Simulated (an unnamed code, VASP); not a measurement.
## Two plane-wave programs on AlAs

INCAR

```
PREC = Accurate ; ENCUT = 520
EDIFF = 1E-6 ; ISMEAR = -1
SIGMA = 0.15 ; LREAL = False
LASPH = True ; NELM = 100
ALGO = Fast ; ISIF = 2
LWAVE = False ; LCHARG = False
GGA = PS ; NBANDS = 11
```

The input KPOINTS:

```
regular mesh
0
Gamma
  14 14 14
```

POSCAR

```
AlAs
1.0
    0.0000000000      2.6028000000      2.6028000000
    2.6028000000      0.0000000000      2.6028000000
    2.6028000000      2.6028000000      0.0000000000
Al As
1 1
Direct
    0.0000000000      0.0000000000      0.0000000000
    0.5000000000      0.5000000000      0.5000000000
```

Input for the unnamed code:

```yaml
crystal:
  lattice:
    - [0.0, 2.6028, 2.6028]
    - [2.6028, 0.0, 2.6028]
    - [2.6028, 2.6028, 0.0]
  atoms:
    - { symbol: Al, position: [0.0, 0.0, 0.0] }
    - { symbol: As, position: [0.5, 0.5, 0.5] }
basis:
  ecutwfc: 420
kpoints:
  mp_grid: { grid: [14, 14, 14] }
hamiltonian:
  xc: pbesol
scf:
  occupations: { method: fermi_dirac, width: 0.15 }
output:
  forces: true
  stress: true
  eigenvalues: true
```

Alike in both runs: task single point; functional PBEsol; k mesh 14 × 14 × 14; occupations fermi-dirac, width 0.15 eV; no spin polarisation.

|  | VASP | unnamed code |
| --- | --- | --- |
| version | VASP 6.6.1 | unnamed code |
| potentials or method | VASP PAW PBE potentials, release 64 (Al, As) | scalar-relativistic, plane waves, PAW |
| plane-wave cutoff (eV) | 520 | 420 |
| valence electrons in the cell | 8 | 18 |

VASP gave:

| Property | Result |
| --- | --- |
| gap on the k mesh at the Fermi level (eV) | none |
| pressure (GPa) | 2.8 |

Task: What did the unnamed code give for the same quantities?

Result: gap on the k mesh at the Fermi level (eV): none; pressure (GPa): 2.5.

A gap of «none» marks a metal or a gap that the smearing closes. The two sets of potentials don't hold the same shells in valence.

Caveats: the PAW data sets were made with another functional, which shifts forces and pressure a little (VASP).

Cost of the runs:

- unnamed code: 3.5 s of wall time on 1 thread (processor not recorded), started by `dft run input.yaml --threads 1 --pin off --max-ram 1228MiB --backend cpu --events-out ev --progress --plain --runs-dir out`.

Each time is that of a single run on a host shared with other jobs, which can slow it. A run may also have computed things that aren't shown. The unnamed code was a development build. These times show the scale of the cost.
